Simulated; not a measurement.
Computed with DFT PBE, scalar-relativistic, plane waves, PAW. All cells share a 420 eV cutoff and Γ-centred k meshes spaced about 0.3 Å⁻¹ or finer (0.25 for metals, 2π included). No spin polarisation.

Temperature and zero-point effects are left out.

Two relaxed structures of LiTa3O4:

A.

```cif
data_structure
_symmetry_space_group_name_H-M 'Pmm2'
_symmetry_Int_Tables_number 25
_cell_length_a 2.8596
_cell_length_b 2.9122
_cell_length_c 10.8966
_cell_angle_alpha 90.000
_cell_angle_beta 90.000
_cell_angle_gamma 90.000
_cell_volume 90.74
loop_
_atom_site_label
_atom_site_type_symbol
_atom_site_symmetry_multiplicity
_atom_site_Wyckoff_symbol
_atom_site_fract_x
_atom_site_fract_y
_atom_site_fract_z
_atom_site_occupancy
Li1 Li 1 a 0.00000 0.00000 0.86638 1
Ta1 Ta 1 c 0.50000 0.00000 0.38125 1
Ta2 Ta 1 d 0.50000 0.50000 0.60252 1
Ta3 Ta 1 b 0.00000 0.50000 0.08357 1
O1 O 1 a 0.00000 0.00000 0.68684 1
O2 O 1 c 0.50000 0.00000 0.14073 1
O3 O 1 d 0.50000 0.50000 0.94272 1
O4 O 1 b 0.00000 0.50000 0.29600 1
```

B.

```cif
data_structure
_symmetry_space_group_name_H-M 'Cmmm'
_symmetry_Int_Tables_number 65
_cell_length_a 5.5373
_cell_length_b 12.0286
_cell_length_c 2.9882
_cell_angle_alpha 90.000
_cell_angle_beta 90.000
_cell_angle_gamma 90.000
_cell_volume 199.03
loop_
_atom_site_label
_atom_site_type_symbol
_atom_site_symmetry_multiplicity
_atom_site_Wyckoff_symbol
_atom_site_fract_x
_atom_site_fract_y
_atom_site_fract_z
_atom_site_occupancy
Li1 Li 2 d 0.00000 0.00000 0.50000 1
Ta1 Ta 4 i 0.50000 0.25388 0.00000 1
Ta2 Ta 2 b 0.50000 0.00000 0.00000 1
O1 O 8 p 0.73981 0.38477 0.00000 1
```

Question: Which form is favoured at zero pressure, and by what margin per atom?

Answer: A is lower, by 34 meV/atom. A has space group Pmm2 (No. 25), 11.3 Å³/atom and no gap on its mesh; B has space group Cmmm (No. 65), 12.4 Å³/atom and no gap. Counting O atoms around Li and Ta (those within 1.25 times the shortest such distance or 1.15 times the sum of covalent radii; a plus sign parts nearer from farther groups; the shortest distance is added where it is long for a bond; a slash parts the counts of unlike sites), A has Li 1+4, Ta 4/4+1/7 and B has Li 8 from 2.4 Å, Ta 4. The denser one is the lower, and pressure would at first widen the difference. In A, Li has 1 O at 1.96 Å, 4 O at 2.20 Å and 2 Ta at 2.78 Å; Ta on its first site has 4 O at 2.24 Å, 1 O at 2.62 Å and 6 Ta at 2.82–2.91 Å; O on its first site has 1 Li at 1.96 Å and 4 Ta at 2.24 Å; 5 more sites not described. In B, Li has 8 O at 2.43 Å, 2 Li at 2.99 Å and 8 Ta at 3.15–3.32 Å; Ta on a site of symmetry m2m is surrounded by 2 O at 2.06 Å, 2 O at 2.20 Å, 2 Ta at 2.77 Å and 3 Ta at 2.99–3.05 Å; O has 2 Ta at 2.00–2.06 Å, 1 Ta at 2.20 Å and 2 Li at 2.43 Å; 1 more site not described. Both come from trial cells of a structure search, whose lowest cell (P1, 11.4 Å³/atom) lies 32 meV/atom below the lower of the two.

These runs have no spin–orbit coupling, which can matter for Ta. Trial moments fell under 0.15 μB along the way in Pmm2 and Cmmm; another start might hold them. With atoms moved at random, A (by 32 meV/atom) fell into a lower structure. B had no clear such test and can be a saddle point. Some structure types and database cells were kept out of the candidates from the start, so a known form may be missing.

Wall times with 8 atoms in the input, where recorded: PBE single point (4 runs), 30 to 47 s each; PBE cell relaxation (3 runs), 3.5 to 15 min each. They ran on one thread of Intel Xeon at 2.7 GHz. Launch command: `dft run input.yaml --threads 1 --pin off --max-ram 2560MiB --backend cpu --events-out ev --progress --plain --runs-dir out`. This isn't a like-for-like benchmark. The hosts were shared, and the program was a development build.
